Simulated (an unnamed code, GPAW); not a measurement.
# butadiene-1,4-dithiol between two Al chains: relaxation, then transmission at several levels, part 2 of 4

Wanted: T(E) of butadiene-1,4-dithiol between two Al chains at a relaxed geometry in two programs, beside the unrelaxed structure.

GPAW 26.7.0 and the unnamed code; unnamed-code plane waves; relaxation of the junction with the lead ends held (the session's first sound run).

So far. Step 2 (Relaxing the atoms): The relaxation lowered the energy of the cell by 1.50 eV.

## Step 3: Plane-wave reference (PBE)

A plane-wave run comes first: its basis does not favour the atoms, so it serves as the reference for the orbital bases.

This step: unnamed-code plane waves; Landauer transmission by layers, zero bias (unnamed code).

input.yaml reads:

```yaml
crystal:
  lattice:
    - [11.0142598686, 0.0, 0.0]
    - [0.0, 9.0, 0.0]
    - [0.0, 0.0, 39.5464464114]
  atoms:
    - { symbol: Al, position: [0.5, 0.5, 0.0303440665] }
    - { symbol: Al, position: [0.5, 0.5, 0.0910321995] }
    - { symbol: Al, position: [0.5, 0.5, 0.1517203325] }
    - { symbol: Al, position: [0.5, 0.5, 0.2124084655] }
    - { symbol: Al, position: [0.5, 0.5, 0.2730965986] }
    - { symbol: Al, position: [0.3751527478, 0.5043915209, 0.3280324482] }
    - { symbol: Al, position: [0.4643475391, 0.4964969984, 0.3894657068] }
    - { symbol: S, position: [0.3163067031, 0.5055206046, 0.4287097024] }
    - { symbol: H, position: [0.5626424017, 0.5038603908, 0.4645579403] }
    - { symbol: C, position: [0.3708716316, 0.5001708486, 0.4703848574] }
    - { symbol: C, position: [0.4863729404, 0.500366992, 0.4823259881] }
    - { symbol: H, position: [0.2957021085, 0.4971039397, 0.4884444837] }
    - { symbol: H, position: [0.7061506215, 0.4998339002, 0.5116858877] }
    - { symbol: C, position: [0.5154664736, 0.4961414998, 0.517779128] }
    - { symbol: C, position: [0.6309497051, 0.4965187802, 0.5297324239] }
    - { symbol: H, position: [0.4391884147, 0.4923985493, 0.5355417301] }
    - { symbol: S, position: [0.6854099153, 0.4907826257, 0.5714176044] }
    - { symbol: Al, position: [0.5373252438, 0.5025531124, 0.6106039508] }
    - { symbol: Al, position: [0.6255972954, 0.4934312513, 0.6721221823] }
    - { symbol: Al, position: [0.5, 0.5, 0.7269034014] }
    - { symbol: Al, position: [0.5, 0.5, 0.7875915345] }
    - { symbol: Al, position: [0.5, 0.5, 0.8482796675] }
    - { symbol: Al, position: [0.5, 0.5, 0.9089678005] }
    - { symbol: Al, position: [0.5, 0.5, 0.9696559335] }
kpoints:
  mp_grid: { grid: [1, 1, 2] }
hamiltonian:
  xc: pbe
scf:
  occupations: { method: fermi_dirac, width: 0.1 }
output:
  transmission:
    leads: [[0, 1]]
    e_range: [-2, 2]
    de: 0.025
    kmesh: [1, 1]
    reduced_basis: true
  write_potential: true
  write_density: true
  volumetric_format: npy
```

On the command line:

```bash
$ dft run input.yaml --threads 4 --pin off --max-ram 8192MiB --backend cpu --events-out ev --progress --plain --runs-dir out
```

Numbers of over 12 decimals in the logs are rounded to 6 here.

Output:

```text
[...]
Crystal: 24 atoms, lattice volume = 3920.174 Å³
Basis set: ecut = 420 eV, 76539 PW (Γ)
Bands: 61, of which v1, the nominal top of the filled ones, is band 37 counted from 1 (36 counted from 0)
Symmetry: 1 space group operations
[...]
k-points: 2
[...]
SCF iter   1: F=—  HF=-10371.024781 eV  |F-HF|=—  |Δ(HF+E_count)|=         —  Δρ=1.98e-3  dr2=3.73e-1  ethr=1.77e-3  ⟨swp⟩=20.5  Hψ=954  notcnv=0
[...]
SCF iter  11: F=-10370.995318 eV  HF=-10370.995318 eV  |F-HF|=3.50e-9  |Δ(HF+E_count)|=   1.56e-7  Δρ=5.90e-7  dr2=2.53e-8  ethr=1.35e-10  ⟨swp⟩=15.0  Hψ=406  notcnv=0
SCF 1 converged in 11 iterations: F = -10370.995318 eV  dr2 = 2.53e-8
[...]
transmission: 49 of 294 steps passed
transmission: 98 of 294 steps passed
[...]
transmission: 294 of 294 steps passed
WARN: The output density's exchange-correlation potential varies sharply where the density is thin. Do not read a vacuum level from v_tot or v_xc, or from such a field of the output density. On a cell that repeats whose density bears no net charge and no dipole along the vacuum's axis use v_es (v_loc + v_h of the components); under efield.dipole_correction with no amplitude use v_es + v_field, which holds any externa [...]
SCF converged after 11 iterations
Free energy (F): -10370.995318 eV
[...]
Internal energy: -10370.369227 eV  (E = F + TS)
E sigma→0 (E₀):  -10370.682272 eV
Entropy (-TS):   -0.626091 eV (-26.087 meV/atom)
Fermi energy:    -3.191778 eV
[...]
--- Band table (eV) ---
  k-point 0: bands = [... 33 lower, -3.5311, -3.4115, -3.3702, -3.2587, -3.1678, -3.0125, -2.9014, -2.7797, ... 20 higher]
  k-point 1: bands = [... 33 lower, -3.5300, -3.4200, -3.3744, -3.2394, -3.1580, -3.0453, -2.9168, -2.7287, ... 20 higher]
--- Transmission ---
  basis      : 871 plane waves across, 49 finite elements along
  points     : 1, standing for a mesh of 1 x 1
  filling    : by the input's occupations and mesh, since the crystals that have channels conduct as metals do. If one of these is a semiconductor, that mesh has misplaced its level
  energies   : 161 from -2.000000 to 2.000000 eV about the Fermi level, 0.025000 eV apart; the leads are filled to 0.000000 eV, and channels, transmission and decay are at 0.000000 eV
  crystal 0  : Al1, at the sites [0, 1], period 2.4000 Å, over 24.00 Å; its Hamiltonian steps by up to 3.3 meV
    offset         : up to 0.0000 Å between an atom of the period and one for which it stands
    filled         : 11.3 meV over the level at which it is neutral
    channels       : 2.000000e0 a spin
    conductance    : 1.5632e14 S/m² at 300 K; may be off by some 0.0 % by where its bands' edges are placed, 0.0 % from the distance to neutral
  junction   : crystal 0 to crystal 0, 0.70 to 37.84 Å
    transmission   : 3.421954e-2 a spin
    error estimate : 1.261220e-5 a spin from the reduction of the transverse basis, at the most 4.658724e-4 at 1.975000 eV
    conductance    : 2.6534e12 S/m² at 300 K (2.6535e12 on every other energy)
    error estimate : 0.0 % from the energy spacing and 0.0 % from band edges of the leads and from resonances (wavevectors taken as independent; lower de), 0.1 % from the reduction of the transverse basis, 1.8 % from the steps of its leads' Hamiltonians or their offsets (lay more layers), 3.1 % from the distance to neutral
    resistance     : 3.7048e-1 Ω µm² beyond half of each lead's own
```

It took 2.5 min on 4 threads of Arm Neoverse V1, shared host; peak memory 3.5 GiB.

The column dr2 measures how far the density is from self-consistency, as an energy; F and HF (Harris–Foulkes) agree once it is small.

This step gave:

```
free energy                                             : -10370.9953 eV
lead level                                              : 0 eV from the Fermi level
transmission at the Fermi level (one spin)              : 0.03422
open channels of the lead at the Fermi level (one spin) : 2
step of the potential along the lead                    : 3.3 meV
offset of the lead                                      : 0 Å
filling of the lead less its bulk value, in size        : 11.3 meV
conductance                                             : 0.03395 G₀
```

One spin. The transmission, zone mean by energy, zero at the Fermi level:

energy (eV), transmission, zone mean and a bar:
```
   -2.000      0.000 
   -1.800      0.001 
   -1.600      0.001 
   -1.400      0.000 
   -1.200      0.000 
   -1.000      0.000 
   -0.800      0.000 
   -0.600      0.000 
   -0.400      0.000 
   -0.200      0.012 
    0.000      0.034 #
    0.200      0.051 ##
    0.400      0.078 ###
    0.600      0.114 ####
    0.800      0.134 #####
    1.000      0.139 #####
    1.200      0.152 ######
    1.400      0.188 #######
    1.600      0.278 ###########
    1.800      0.474 ##################
    2.000      0.771 ##############################
```

One spin. The open channels, zone mean by energy, zero at the Fermi level:

```csv
energy (eV),"open channels, zone mean"
-2.000,1
-1.900,1
-1.800,1
-1.700,1
-1.600,1
-1.500,1
-1.400,1
-1.300,1
-1.200,0
-1.100,0
-1.000,0
-0.900,0
-0.800,0
-0.700,0
-0.600,0
-0.500,0
-0.400,0
-0.300,2
-0.200,2
-0.100,2
0.000,2
0.100,2
0.200,2
0.300,2
0.400,2
0.500,2
0.600,2
0.700,2
0.800,2
0.900,2
1.000,3
1.100,3
1.200,3
1.300,3
1.400,3
1.500,3
1.600,3
1.700,3
1.800,3
1.900,3
2.000,3
```

Crystal 0, spin -, k parallel (0, 0); distinct values, listed up to 1.5 1/Å. The Im kz of the slowest decaying states by energy, zero at the Fermi level:

```csv
energy (eV),decay 1 (Å⁻¹),decay 2 (Å⁻¹),decay 3 (Å⁻¹),decay 4 (Å⁻¹)
-2.000,0.671,0.673,1.16,1.26
-1.800,0.627,0.630,1.14,1.24
-1.600,0.581,0.584,1.12,1.22
-1.400,0.530,0.534,1.09,1.20
-1.200,0.0342,0.474,0.478,1.07
-1.000,0.0782,0.411,0.415,1.04
-0.800,0.0994,0.336,0.341,1.02
-0.600,0.112,0.238,0.244,0.991
-0.400,0.0143,0.0589,0.119,0.965
-0.200,0.121,0.937,1.06,1.13
0.000,0.119,0.909,1.03,1.10
0.200,0.113,0.879,1.01,1.08
0.400,0.101,0.849,0.982,1.06
0.600,0.0839,0.817,0.955,1.03
0.800,0.0539,0.784,0.927,1.00
1.000,0.750,0.898,0.978,1.00
1.200,0.714,0.868,0.951,0.976
1.400,0.676,0.837,0.923,0.949
1.600,0.636,0.805,0.894,0.920
1.800,0.593,0.772,0.864,0.891
2.000,0.546,0.737,0.833,0.860
```

Crystal 0, spin -, k parallel (0, 0). The Re kz of states that move upwards by energy, zero at the Fermi level:

```csv
energy (eV),channel 1 (Å⁻¹),channel 2 (Å⁻¹),channel 3 (Å⁻¹)
-2.000,1.13,-,-
-1.900,1.15,-,-
-1.800,1.16,-,-
-1.700,1.18,-,-
-1.600,1.20,-,-
-1.500,1.22,-,-
-1.400,1.24,-,-
-1.300,1.27,-,-
-1.200,-,-,-
-1.100,-,-,-
-1.000,-,-,-
-0.900,-,-,-
-0.800,-,-,-
-0.700,-,-,-
-0.600,-,-,-
-0.500,-,-,-
-0.400,-,-,-
-0.300,0.157,0.167,-
-0.200,0.230,0.237,-
-0.100,0.285,0.290,-
0.000,0.330,0.335,-
0.100,0.370,0.375,-
0.200,0.407,0.411,-
0.300,0.440,0.443,-
0.400,0.471,0.474,-
0.500,0.500,0.503,-
0.600,0.527,0.530,-
0.700,0.553,0.556,-
0.800,0.578,0.581,-
0.900,0.602,0.605,-
1.000,-1.26,0.625,0.627
1.100,-1.24,0.647,0.649
1.200,-1.22,0.669,0.671
1.300,-1.20,0.689,0.691
1.400,-1.19,0.709,0.712
1.500,-1.17,0.729,0.731
1.600,-1.16,0.748,0.750
1.700,-1.15,0.767,0.769
1.800,-1.14,0.785,0.787
1.900,-1.12,0.803,0.804
2.000,-1.11,0.820,0.822
```

The electrostatic potential energy of an electron (with the applied field's), less the Fermi level, planar mean oscillates, so the rows of the table below give means over windows of 2.34 Å about each position, cut where the curve ends. Its first 14 maxima inside the range that stand out by 2 % of the span (Å: eV): 2.3: 3.91, 4.8: 3.91, 7.2: 3.91, 9.5: 3.85, 11.9: 3.63, 14.2: 3.82, 16.1: 3.34, 17.9: 3.78, 19.8: 3.68, 21.7: 3.78, 23.4: 3.34, 25.3: 3.83, 27.7: 3.63, 30.0: 3.85. Its first 14 minima: 1.2: 3.26, 3.7: 3.26, 6.0: 3.26, 8.3: 3.25, 10.8: 3.16, 12.9: 3.17, 15.5: 3.22, 16.8: 3.12, 18.9: 2.69, 20.7: 2.69, 22.7: 3.12, 24.0: 3.22, 26.7: 3.17, 28.7: 3.16.

Table of electrostatic potential energy of an electron (with the applied field's), less the Fermi level, planar mean by z; means over each step:

z (Å), electrostatic potential energy of an electron (with the applied field's), less the Fermi level, planar mean (eV) and a bar from the least value:
```
     1.17       3.53 ##############################
     3.51       3.53 ##############################
     5.85       3.53 ##############################
     8.19       3.52 #############################
    10.53       3.43 ########################
    12.87       3.39 ######################
    15.21       3.42 #######################
    17.55       3.27 ###############
    19.89       3.02 
    22.23       3.33 ##################
    24.57       3.46 #########################
    26.91       3.37 ####################
    29.25       3.45 #########################
    31.59       3.52 #############################
    33.93       3.53 ##############################
    36.27       3.53 ##############################
    38.61       3.47 ##########################
```

The valence density, planar mean oscillates, so the rows of the table below give means over windows of 2 Å about each position, cut where the curve ends. Its first 14 maxima inside the range that stand out by 2 % of the span (Å: e/Å³): 2.3: 0.0144, 4.7: 0.0144, 7.0: 0.0144, 9.4: 0.0145, 11.9: 0.0158, 14.5: 0.0134, 16.7: 0.0428, 18.9: 0.0709, 20.7: 0.0709, 22.8: 0.0428, 25.0: 0.0134, 27.7: 0.0158, 30.2: 0.0145, 32.5: 0.0144. Its first 14 minima: 1.2: 0.0103, 3.7: 0.0103, 6.0: 0.0103, 8.3: 0.0105, 10.7: 0.0108, 13.0: 0.0113, 15.2: 0.0119, 17.7: 0.0296, 19.8: 0.0364, 21.8: 0.0296, 24.3: 0.0119, 26.5: 0.0113, 28.9: 0.0108, 31.2: 0.0105.

The valence density, planar mean by z; means over each step:

```csv
z (Å),"valence density, planar mean (e/Å³)"
0,0.0130
2,0.0128
4,0.0124
6,0.0123
8,0.0124
10,0.0129
12,0.0140
14,0.0127
16,0.0257
18,0.0454
20,0.0545
22,0.0394
24,0.0192
26,0.0125
28,0.0138
30,0.0130
32,0.0129
34,0.0124
36,0.0123
38,0.0124
```

T at the Fermi level is 0.0342 of 2 open channels a spin.

## Step 4: GPAW, dzp

The script solves lead and junction separately, takes H and S in the orbital basis, and joins semi-infinite leads through their self-energies; the dzp basis is the working standard.

This step: GPAW LCAO, PAW setups; Landauer transmission from Green's functions with principal layers (ASE), zero bias (GPAW 26.7.0).

run.py reads:

```python
import json
import numpy as np
from ase import Atoms
from ase.transport.calculators import TransportCalculator
from gpaw import GPAW, FermiDirac
from gpaw.lcao.tools import get_lcao_hamiltonian
from scipy.linalg import eigh

# The junction with lead layers at both ends, along the third cell vector
device = Atoms(
    ['Al', 'Al', 'Al', 'Al', 'Al', 'Al', 'Al', 'S', 'H', 'C', 'C', 'H', 'H', 'C', 'C', 'H', 'S', 'Al', 'Al', 'Al', 'Al', 'Al', 'Al', 'Al'],
    positions=[
        [5.50713, 4.50000, 1.20000],
        [5.50713, 4.50000, 3.60000],
        [5.50713, 4.50000, 6.00000],
        [5.50713, 4.50000, 8.40000],
        [5.50713, 4.50000, 10.80000],
        [4.13203, 4.53952, 12.97252],
        [5.11444, 4.46847, 15.40198],
        [3.48388, 4.54969, 16.95395],
        [6.19709, 4.53474, 18.37162],
        [4.08488, 4.50154, 18.60205],
        [5.35704, 4.50330, 19.07428],
        [3.25694, 4.47394, 19.31624],
        [7.77773, 4.49851, 20.23536],
        [5.67748, 4.46527, 20.47632],
        [6.94944, 4.46867, 20.94903],
        [4.83734, 4.43159, 21.17877],
        [7.54928, 4.41704, 22.59754],
        [5.91824, 4.52298, 24.14722],
        [6.89049, 4.44088, 26.58004],
        [5.50713, 4.50000, 28.74645],
        [5.50713, 4.50000, 31.14645],
        [5.50713, 4.50000, 33.54645],
        [5.50713, 4.50000, 35.94645],
        [5.50713, 4.50000, 38.34645]],
    cell=[[11.01426, 0.0, 0.0], [0.0, 9.0, 0.0], [0.0, 0.0, 39.54645]],
    pbc=True)

# One principal layer of the lead: the first 4 atoms of the device
lead = Atoms(
    ['Al', 'Al', 'Al', 'Al'],
    positions=[
        [5.50713, 4.50000, 1.20000],
        [5.50713, 4.50000, 3.60000],
        [5.50713, 4.50000, 6.00000],
        [5.50713, 4.50000, 8.40000]],
    cell=[[11.01426, 0.0, 0.0], [0.0, 9.0, 0.0], [0.0, 0.0, 9.6]],
    pbc=True)

settings = dict(mode='lcao', basis='dzp', xc='PBE', h=0.2,
                occupations=FermiDirac(0.1), maxiter=250,
                mixer=dict(beta=0.1, nmaxold=8, weight=100.0),
                convergence=dict(density=0.0001))
energies = np.arange(-2, 2 + 1e-9, 0.025)
eta = 0.0001
n1, n2 = 1, 1
# k and -k transmit alike, so half of the mesh across the current serves
mesh = [(i, j) for i in range(n1) for j in range(n2) if (i, j) <= (-i % n1, -j % n2)]
weights = np.array([1 if (i, j) == (-i % n1, -j % n2) else 2 for i, j in mesh]) / (n1 * n2)

# [... helper functions left out ...]
fermi_lead = ground_state(lead, (1, 1, 12), 'lead.txt')
fermi_device = ground_state(device, (1, 1, 2), 'device.txt')
# [... loop over the mesh left out, but for ...]
        # Shift the lead onto the potential of the device's first layer
        shift = ((H[:, 0, 0] - H0[:, 0, 0]) / S0[0, 0]).real.mean()
# [...]
kT = 8.617333e-5 * 300
bias = [0.1, 0.2, 0.5, 1.0, 1.5, 2.0]
# [... integrals and printing left out ...]
```

On the command line:

```bash
$ OMP_NUM_THREADS=1 OPENBLAS_NUM_THREADS=1 python run.py
```

Output:

```text
basis functions: device 280, principal layer 52
Fermi level: lead -3.3196 eV, device -3.1609 eV; lead shifted by 0.0180 eV
largest coupling past the next layer 1.20e-15 eV, largest misfit of the first layer 0.062 eV
  E-E_F (eV)   T (one spin)  channels
    -2.000    2.4535e-04    1.0000
    -1.975    2.7036e-04    1.0000
    -1.950    2.9811e-04    1.0000
    -1.925    3.2889e-04    1.0000
    -1.900    3.6297e-04    1.0000
    -1.875    4.0057e-04    1.0000
    -1.850    4.4178e-04    1.0000
    -1.825    4.8645e-04    1.0000
    -1.800    5.3409e-04    1.0000
    -1.775    5.8357e-04    1.0000
    -1.750    6.3293e-04    1.0000
    -1.725    6.7897e-04    1.0000
    -1.700    7.1700e-04    1.0000
    -1.675    7.4079e-04    1.0000
    -1.650    7.4301e-04    1.0000
    -1.625    7.1663e-04    1.0000
[...]
1.825    3.9542e-01    3.0000
     1.850    4.2311e-01    3.0000
     1.875    4.5269e-01    3.0000
     1.900    4.8403e-01    3.0000
     1.925    5.1693e-01    3.0000
     1.950    5.5110e-01    3.0000
     1.975    5.8617e-01    3.0000
     2.000    6.2172e-01    3.0000
conductance at 300 K: 0.039557 G0 a cell; thermopower -17.22 uV/K
current from the zero-bias T(E) at 0.1 V: 0.30522 uA
current from the zero-bias T(E) at 0.2 V: 0.6034 uA
current from the zero-bias T(E) at 0.5 V: 1.4396 uA
current from the zero-bias T(E) at 1.0 V: 3.0576 uA
current from the zero-bias T(E) at 1.5 V: 5.3982 uA
current from the zero-bias T(E) at 2.0 V: 8.0248 uA
```

Numbers from this step:

* conductance: 0.03956 G₀
* thermopower: -17.22 μV/K
* largest coupling past the next principal layer: 1.20e-15 eV
* largest misfit of the first principal layer: 0.06248 eV
* shift that aligns the lead: 0.01796 eV
* basis functions of the junction: 280
* basis functions of a principal layer: 52
* transmission at the Fermi level (one spin): 0.04005

One spin. The transmission, zone mean by energy, zero at the Fermi level:

| energy (eV) | transmission, zone mean |
| --- | --- |
| -2.000 | 2.5e-4 |
| -1.900 | 3.6e-4 |
| -1.800 | 5.3e-4 |
| -1.700 | 7.2e-4 |
| -1.600 | 6.6e-4 |
| -1.500 | 2.2e-4 |
| -1.400 | 7.2e-6 |
| -1.300 | 1.5e-6 |
| -1.200 | 0 |
| -1.100 | 0 |
| -1.000 | 0 |
| -0.900 | 0 |
| -0.800 | 3.0e-12 |
| -0.700 | 5.9e-11 |
| -0.600 | 1.6e-9 |
| -0.500 | 4.3e-12 |
| -0.400 | 1.2e-10 |
| -0.300 | 0.00445 |
| -0.200 | 0.0138 |
| -0.100 | 0.0285 |
| 0.000 | 0.0401 |
| 0.100 | 0.0474 |
| 0.200 | 0.0556 |
| 0.300 | 0.0679 |
| 0.400 | 0.0847 |
| 0.500 | 0.103 |
| 0.600 | 0.120 |
| 0.700 | 0.130 |
| 0.800 | 0.135 |
| 0.900 | 0.136 |
| 1.000 | 0.137 |
| 1.100 | 0.139 |
| 1.200 | 0.143 |
| 1.300 | 0.153 |
| 1.400 | 0.167 |
| 1.500 | 0.191 |
| 1.600 | 0.229 |
| 1.700 | 0.286 |
| 1.800 | 0.370 |
| 1.900 | 0.484 |
| 2.000 | 0.622 |

Crossings of the lead's bands, unfolded to its shortest repeat. Table of open channels, zone mean by energy, zero at the Fermi level:

(Unchanged from step 3.)

Not self-consistent under bias; the bias window is split evenly. Current through one cell, from the zero-bias transmission against bias:

| bias (V) | current through one cell, from the zero-bias transmission (μA) |
| --- | --- |
| 0.100 | 0.305 |
| 0.200 | 0.603 |
| 0.500 | 1.44 |
| 1.000 | 3.06 |
| 1.500 | 5.40 |
| 2.000 | 8.02 |

Table of transmission of the three most open eigenchannels by energy, zero at the Fermi level:

| energy (eV) | channel 1 | channel 2 | channel 3 |
| --- | --- | --- | --- |
| -2.000 | 2.5e-4 | 0 | 0 |
| -1.900 | 3.6e-4 | 0 | 0 |
| -1.800 | 5.3e-4 | 0 | 0 |
| -1.700 | 7.2e-4 | 0 | 0 |
| -1.600 | 6.6e-4 | 0 | 0 |
| -1.500 | 2.2e-4 | 0 | 0 |
| -1.400 | 7.2e-6 | 0 | 0 |
| -1.300 | 1.5e-6 | 0 | 0 |
| -1.200 | 0 | 0 | 0 |
| -1.100 | 0 | 0 | 0 |
| -1.000 | 0 | 0 | 0 |
| -0.900 | 0 | 0 | 0 |
| -0.800 | 3.0e-12 | 0 | 0 |
| -0.700 | 5.9e-11 | 0 | 0 |
| -0.600 | 1.6e-9 | 0 | 0 |
| -0.500 | 4.2e-12 | 0 | 0 |
| -0.400 | 8.9e-11 | 2.9e-11 | 0 |
| -0.300 | 0.00409 | 3.6e-4 | 0 |
| -0.200 | 0.0130 | 8.7e-4 | 0 |
| -0.100 | 0.0267 | 0.00186 | 0 |
| 0.000 | 0.0367 | 0.00337 | 0 |
| 0.100 | 0.0424 | 0.00495 | 0 |
| 0.200 | 0.0494 | 0.00624 | 0 |
| 0.300 | 0.0606 | 0.00734 | 0 |
| 0.400 | 0.0763 | 0.00844 | 0 |
| 0.500 | 0.0939 | 0.00955 | 0 |
| 0.600 | 0.109 | 0.0105 | 0 |
| 0.700 | 0.119 | 0.0112 | 0 |
| 0.800 | 0.124 | 0.0114 | 0 |
| 0.900 | 0.125 | 0.0111 | 0 |
| 1.000 | 0.126 | 0.0102 | 2.4e-8 |
| 1.100 | 0.129 | 0.00980 | 4.5e-8 |
| 1.200 | 0.134 | 0.00932 | 4.2e-8 |
| 1.300 | 0.144 | 0.00854 | 1.9e-8 |
| 1.400 | 0.160 | 0.00735 | 0 |
| 1.500 | 0.186 | 0.00586 | 4.4e-8 |
| 1.600 | 0.224 | 0.00435 | 2.6e-7 |
| 1.700 | 0.283 | 0.00310 | 8.5e-7 |
| 1.800 | 0.368 | 0.00218 | 2.0e-6 |
| 1.900 | 0.482 | 0.00156 | 4.1e-6 |
| 2.000 | 0.621 | 0.00116 | 7.2e-6 |

At the Fermi level T is 0.0401 against 0.0342 in plane waves. Couplings past the next layer reach 1.2e-15 eV, small enough to drop; the matrix elements of the cell's first layer differ from the bulk lead's by up to 0.062 eV. That layer keeps its own values in the calculation, and only beyond it is the lead taken as perfect. The Fermi levels of lead and junction count from different zeros of potential, one for each periodic cell; with both set to zero, the small remaining shift is what aligns them. By hand: G = 0.03956 × 77.48 μS = 3.06 μS, a resistance of 326 kΩ; at 0.1 V a linear junction would pass 0.306 μA, and the integral over the bias window gives 0.305 μA. Mott's formula, S = -(π²/3)(k_B²T/e) d ln T/dE, has the prefactor 7.33 μV/K·eV at 300 K; T = 0.03774 at -0.025 eV and 0.04208 at 0.025 eV give a slope of 2.18 per eV and S = -16.0 μV/K, beside -17.2 μV/K from the thermal integral, which interpolates the same grid.

[end of part 2 of 4]

[Logs are printed without paths, hosts, clocks, repeated set-up lines and the standing remarks that a program may print on its own settings, such as how far it seeks lower states.]

[Hosts, paths, dates, database ids (printed as entryN), source tags and the programs' standing remarks are cut or masked in the printed files.]
